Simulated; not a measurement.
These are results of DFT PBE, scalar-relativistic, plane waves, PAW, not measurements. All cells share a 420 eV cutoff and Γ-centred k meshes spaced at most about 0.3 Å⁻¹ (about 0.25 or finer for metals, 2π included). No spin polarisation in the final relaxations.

These are static total energies at zero pressure.

Two relaxed structures of Lu2ReP:

A.

```
CELL_PARAMETERS angstrom
4.63697 0.00000 0.00000
0.00000 4.63697 0.00000
0.00000 0.00000 3.54886
ATOMIC_POSITIONS crystal
Lu 0.00000 0.50000 0.50000
Lu 0.50000 0.00000 0.50000
Re 0.50000 0.50000 0.00000
P 0.00000 0.00000 0.00000
```

B.

```
CELL_PARAMETERS angstrom
4.95192 0.00000 0.00000
-2.47596 4.28849 0.00000
0.00000 0.00000 4.31582
ATOMIC_POSITIONS crystal
Lu 0.33333 0.66667 0.00000
Lu 0.66667 0.33333 0.00000
Re 0.00000 0.00000 0.50000
P 0.00000 0.00000 0.00000
```

Task: Which form is favoured at zero pressure, and by what margin per atom?

Result: A is lower, by 0.73 eV/atom. A has space group P4/mmm (No. 123), 19.1 Å³/atom and no gap on its mesh; B has space group P6/mmm (No. 191), 22.9 Å³/atom and no gap. Counting Lu or Re atoms around P (for each partner element, those within 1.25 times its shortest distance or 1.15 times the sum of covalent radii, where it is the nearest in units of that sum or under 1.3; a plus sign parts groups by distance over the sum of covalent radii), A has P 8+4 and B has P 2+6. The denser one is the lower, and pressure would at first widen the difference. Both come from invented guesses. A third cell relaxed alike, in P4/mmm, lies 95 meV/atom below the lower of the two.

These runs have no spin–orbit coupling, which can matter for Re. Cells relaxed within their symmetry can be saddle points.

Run times: 3 of the runs behind this (PBE cell relaxation; inputs of 4 atoms) needed 2.2 to 2.7 min of wall time each, on one thread of Arm Neoverse V2. Launch command: `dft run input.yaml --threads 1 --pin off --max-ram 2560MiB --backend cpu --events-out ev --progress --plain --runs-dir out`. The hosts were shared, and the program was a development build.
